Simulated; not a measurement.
All numbers below come from DFT PBE, scalar-relativistic, plane waves, PAW. Settings: cutoff 420 eV, Γ-centred meshes spaced at most about 0.3 Å⁻¹, and about 0.25 Å⁻¹ or finer for metals (2π included), Gaussian smearing. No spin polarisation.

Each guess is relaxed in cell and atoms at zero pressure, on a coarse mesh first where it starts far from rest and then on a converged one. The steps can't lower the symmetry of the start, but it can rise. Energies are static (0 K, no zero-point motion).

Two unrelaxed guesses for Ge3Cl:

A.

```
Ge Cl
1.0
     0.00000    3.77611    3.77611
     3.77611    0.00000    3.77611
     3.77611    3.77611    0.00000
Ge Cl
3 1
Cartesian
  3.7761 3.7761 3.7761
  1.8881 1.8881 1.8881
  5.6642 5.6642 5.6642
  0.0000 0.0000 0.0000
```

B.

```
Ge Cl
1.0
     6.86498    0.00000    0.00000
    -3.43249    5.94525    0.00000
     0.00000    0.00000    5.65704
Ge Cl
6 2
Direct
  0.33310 0.16655 0.75000
  0.83345 0.16655 0.75000
  0.83345 0.66690 0.75000
  0.66690 0.83345 0.25000
  0.16655 0.83345 0.25000
  0.16655 0.33310 0.25000
  0.66667 0.33333 0.25000
  0.33333 0.66667 0.75000
```

**Question.** Where do they end, and which end is lower?

**Answer.** B ends lower, by 75 meV/atom. A: Fm-3m at 26.9 Å³/atom → Fm-3m (BiF3 (D0_3) type) at 19.8 Å³/atom; B: P6_3/mmc at 28.9 Å³/atom → P6_3/mmc at 23.4 Å³/atom. Counting Ge atoms around Cl (those within 1.25 times the shortest such distance or 1.15 times the sum of covalent radii; a plus sign parts nearer from farther groups; the shortest distance is added where it is long for a bond), the end of A has Cl 8+6 from 3.0 Å and the end of B has Cl 6+6 from 3.1 Å. End of A. Conventional cell: a = 6.813 Å. Ge on a site of symmetry m-3m has 8 Ge at 2.95 Å and 6 Cl at 3.41 Å; around Ge on a site of symmetry -43m lie 4 Cl at 2.95 Å, 4 Ge at 2.95 Å and 6 Ge at 3.41 Å; around Cl lie 8 Ge at 2.95 Å and 6 Ge at 3.41 Å. End of B. Conventional cell: a = 7.638 Å, c = 3.708 Å. Ge has 4 Ge at 2.67 Å, 2 Cl at 3.10 Å, 2 Ge at 3.33 Å, 2 Ge at 3.71 Å and 2 Cl at 3.83 Å; around Cl lie 6 Ge at 3.10 Å, 2 Cl at 3.71 Å and 6 Ge at 3.83 Å.

Ends held by symmetry can be saddle points. Even the lowest of the cells shown lies +0.12 eV/atom against the elements. In Fm-3m an odd number of electrons in the primitive cell allows no gap without spin; a larger cell or a magnetic state could open one. Some types were kept out of the candidates beforehand, so the set may lack a known form.
